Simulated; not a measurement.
## 6 guesses for Mg₃SeS₂ and where they end

Level of theory: DFT PBE, scalar-relativistic, plane waves, PAW. Settings: cutoff 420 eV, Γ-centred meshes spaced at most about 0.3 Å⁻¹, and about 0.25 Å⁻¹ or finer for metals (2π included), Gaussian smearing. No spin polarisation in the final relaxations.

Each guess was relaxed in cell and atoms at zero pressure, within the symmetry of its start. All energies are static (0 K, no zero-point motion). Coordination counts S or Se atoms around Mg (for each partner element, those within 1.25 times its shortest distance or 1.15 times the sum of covalent radii, where it is the nearest in units of that sum or under 1.3; a plus sign parts groups by distance over the sum of covalent radii; a slash parts the counts of unlike sites).

| guess | made from | start group | V start (Å³/atom) | end group | V end (Å³/atom) | coordination at the end | gap on mesh (eV) | E over the lowest end (meV/atom) |
| --- | --- | --- | --- | --- | --- | --- | --- | --- |
| 1 | Li3NdAs2 type | P-3m1 | 21.2 | P-3m1 | 18.9 | Mg 6 | 1.97 | 0 |
| 2 | random cell | P6/mmm | 24.1 | P6/mmm | 35.1 | Mg 2 | 0 | 1118 |
| 3 | random cell | P6/mmm | 24.0 | ? | ? | ? | ? | ? |
| 4 | random cell | P6/mmm | 22.2 | P6/mmm | 20.2 | Mg 4+2 | 0 | 346 |
| 5 | LaGa2Pt3 type | P6/mmm | 19.9 | P6/mmm | 20.9 | Mg 4 | 0 | 564 |
| 6 | random cell | Fmmm | 24.0 | Fmmm | 28.5 | Mg 1/4 | 0 | 1328 |

Guess 3 as it starts:

```cif
data_structure
_symmetry_space_group_name_H-M 'P 1'
_symmetry_Int_Tables_number 1
_cell_length_a 5.6906
_cell_length_b 5.6906
_cell_length_c 5.1324
_cell_angle_alpha 90.000
_cell_angle_beta 90.000
_cell_angle_gamma 120.000
_cell_volume 143.93
loop_
_atom_site_label
_atom_site_type_symbol
_atom_site_fract_x
_atom_site_fract_y
_atom_site_fract_z
_atom_site_occupancy
Mg1 Mg 0.33333 0.66667 0.00000 1
Mg2 Mg 0.66667 0.33333 0.00000 1
Mg3 Mg 0.00000 0.00000 0.50000 1
Se1 Se 0.00000 0.00000 0.00000 1
S1 S 0.33333 0.66667 0.50000 1
S2 S 0.66667 0.33333 0.50000 1
```

Question: Predict the end of this guess and its energy over the lowest end.

Answer: It ends in space group P6/mmm (No. 191), with a = 5.334 Å, c = 4.960 Å, 20.4 Å³/atom and no gap. It lies 0.72 eV/atom over the lowest end, above guess 5 and below guess 2. Counting S or Se atoms around Mg, this end has Mg 2+3/2+6 and the lowest (guess 1) has Mg 6.

```cif
data_structure
_symmetry_space_group_name_H-M 'P6/mmm'
_symmetry_Int_Tables_number 191
_cell_length_a 5.3340
_cell_length_b 5.3340
_cell_length_c 4.9603
_cell_angle_alpha 90.000
_cell_angle_beta 90.000
_cell_angle_gamma 120.000
_cell_volume 122.22
loop_
_atom_site_label
_atom_site_type_symbol
_atom_site_symmetry_multiplicity
_atom_site_Wyckoff_symbol
_atom_site_fract_x
_atom_site_fract_y
_atom_site_fract_z
_atom_site_occupancy
Mg1 Mg 2 c 0.33333 0.66667 0.00000 1
Mg2 Mg 1 b 0.00000 0.00000 0.50000 1
Se1 Se 1 a 0.00000 0.00000 0.00000 1
S1 S 2 d 0.33333 0.66667 0.50000 1
```

Formation energies are uncorrected and refer to the elements' standard structures at the same level.

Question: Is the lowest end bound against the elements?

Answer: Yes: its formation energy is −1.365 eV/atom. A negative formation energy is needed for stability but isn't enough: competing phases decide.

No dispersion correction is applied, so the spacing and binding between layers, chains or molecules are poorly described (P6/mmm at 35.1 Å³/atom), and this can change margins and order among such cells. Kohn–Sham gaps at this level usually fall short of measured ones. The zero gap of P6/mmm at 20.2 Å³/atom, P6/mmm at 35.1 Å³/atom may come from the functional, which often closes small gaps. The reference forms of S and Se are held partly by dispersion forces, which this level lacks. Cells relaxed within their symmetry can be saddle points. A lower structure may well exist outside this small set. Some structure types and database cells were kept out of the candidates from the start, so a known form may be missing.

Timing: 6 of the runs behind this (PBE cell relaxation; inputs of 6 atoms) took 70 s to 5.6 min of wall time each (median 2.8 min), on one thread of Intel Xeon at 2.5 GHz (Skylake/Cascade Lake). Launch command: `dft run input.yaml --threads 1 --pin off --max-ram 2560MiB --backend cpu --events-out ev --progress --plain --runs-dir out`. The hosts were shared with other jobs. The program was a development build.
